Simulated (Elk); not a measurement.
# Band table of a virtual crystal with nuclear charges 41.20

```
cell (Å)
  0.0000 2.1011 2.1011
  2.1011 0.0000 2.1011
  2.1011 2.1011 0.0000
atom  nuclear charge  fractional position
  1  41.20  0.0000 0.0000 0.0000
```

The cell is a prototype at a set volume, not relaxed; it needn't be the stable phase.

Computed with Elk 11.2.3 (with local patches); functional PBE, scalar-relativistic. Settings: a Γ-centred 16×16×16 k mesh, Fermi–Dirac smearing of 0.082 eV, R·Kmax = 7.5, lmax = 8, sphere radii Z=41.20 2.59 bohr, no spin polarisation. Methods: all-electron APW+lo with Dirac cores.

This run: fcc structure.

Fractional nuclear charges stand for the mean of neighbouring elements (virtual-crystal approximation).

Elk's basis wasn't converged run by run.

Path points, in fractions of the reciprocal vectors: Γ (0.000, 0.000, 0.000), X (0.500, 0.000, 0.500), U (0.625, 0.250, 0.625), K (0.375, 0.375, 0.750), L (0.500, 0.500, 0.500), W (0.500, 0.250, 0.750). The distance column jumps between branches of the path. Levels in eV from the Fermi level; bands 5 to 10, counted from the lowest band of the run. The gap is zero.

```
# k(1/Å) point b5 b6 b7 b8 b9 b10
0.000 Γ -6.27 -0.07 -0.07 -0.07 2.47 2.47
0.214 - -6.02 -0.32 0.08 0.08 2.19 2.55
0.427 - -5.32 -0.93 0.52 0.52 1.48 2.78
0.641 - -4.38 -1.68 0.71 1.26 1.26 3.13
0.854 - -3.70 -2.39 0.57 2.23 2.23 3.55
1.068 - -3.72 -2.95 1.51 3.36 3.36 3.95
1.282 - -4.00 -3.30 2.87 4.27 4.45 4.45
1.495 X -4.13 -3.42 3.55 4.38 4.96 4.96
1.671 - -4.00 -3.29 2.66 4.07 4.86 5.97
1.848 - -3.65 -2.90 1.47 3.36 4.55 7.58
2.024 U -3.18 -2.33 0.44 2.58 4.10 8.52
2.940 K -3.18 -2.33 0.44 2.58 4.10 8.52
3.138 - -2.58 -1.80 -0.47 1.82 3.46 7.50
3.336 - -2.17 -1.51 -1.08 1.32 2.73 6.72
3.534 - -2.65 -1.37 -0.88 1.10 1.98 5.62
3.733 - -3.57 -1.35 -0.19 1.17 1.30 4.27
3.931 - -4.57 -1.08 0.27 0.72 1.49 3.14
4.129 - -5.45 -0.64 0.29 0.29 1.91 2.57
4.327 - -6.05 -0.24 0.02 0.05 2.31 2.47
4.525 Γ -6.27 -0.07 -0.07 -0.07 2.47 2.47
4.741 - -6.02 -0.26 0.04 0.04 2.38 2.38
4.957 - -5.33 -0.64 0.27 0.27 2.27 2.27
5.173 - -4.48 -0.81 0.30 0.30 2.56 2.56
5.389 - -3.98 -0.29 0.08 0.08 3.31 3.31
5.605 - -3.90 -0.15 -0.15 0.75 4.07 4.07
5.820 L -3.92 -0.24 -0.24 1.32 4.40 4.40
5.997 - -3.76 -0.47 -0.09 1.01 4.36 4.87
6.173 - -3.31 -1.06 0.35 0.40 4.23 5.92
6.349 - -2.68 -1.72 -0.25 1.01 4.08 7.15
6.525 - -2.26 -2.02 -0.77 1.62 4.13 8.42
6.701 - -2.62 -1.47 -1.12 1.79 4.62 9.55
6.878 W -2.74 -1.24 -1.24 1.73 4.94 10.08
7.065 - -3.02 -2.17 -0.11 2.18 4.94 8.89
7.252 - -3.55 -2.85 1.18 3.14 4.96 7.47
7.438 - -3.98 -3.28 2.56 4.02 4.96 5.98
7.625 X -4.13 -3.42 3.55 4.38 4.96 4.96
```

Cost: the Elk run behind this needed 13 s of wall time on one thread of Arm Neoverse V2. Launch command: `OMP_NUM_THREADS=1 elk`. The host was shared with other jobs, which can slow a run.
